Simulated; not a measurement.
The system is AgAu.

```
Ag Au
1.0
     2.91800    0.00000    0.00000
     0.00000    2.91800    0.00000
     0.00000    0.00000    4.18952
Ag Au
1 1
Direct
  0.00000 0.00000 0.00000
  0.50000 0.50000 0.50000
```

The cell was built by a generator and needn't be a form met in nature.

* Program: an electronic-structure code
* Task: single point
* Functional: PBE
* Potentials or basis: built-in PAW
* Cutoff: 420 eV (not typed: the program's choice for these potentials)
* k mesh: 9 × 9 × 6
* Occupations: fermi-dirac, width 0.05 eV
* Spin: no spin polarisation

On this cell: pressure 0.0 GPa; largest force under 0.003 eV/Å; band gap on the k mesh none (metal or under the smearing width).

The same run follows on a disturbed copy (atoms moved at random, drawn with an rms of 0.05 Å):

```
Ag Au
1.0
     2.91800    0.00000    0.00000
     0.00000    2.91800    0.00000
     0.00000    0.00000    4.18952
Ag Au
1 1
Direct
  0.99204 0.00274 0.01126
  0.50222 0.51215 0.49325
```

Question: What does the disturbed cell give?

Answer: The energy (extrapolated to zero smearing) moves by +8.7 meV/atom; pressure 0.5 GPa; largest force 0.425 eV/Å; band gap on the k mesh none (metal or under the smearing width).

Forces in eV/Å, atoms in the order of the input:
```
Ag   0.067  0.062 -0.415
Au  -0.067 -0.062  0.415
```

Stress tensor (GPa, compression positive):
```
 0.17  0.03 -0.17
 0.03  0.17 -0.15
-0.17 -0.15  1.02
```

Run times: of two timed runs behind this (PBE single point; inputs of 2 atoms), the shorter took 1.9 s of wall time and the longer 11 s, on one thread of Intel Xeon at 2.3 GHz. Launch command: `dft run input.yaml --threads 1 --pin off --max-ram 3584MiB --backend cpu --events-out ev --progress --plain --runs-dir out`. The hosts were shared with other jobs. The program was a development build.
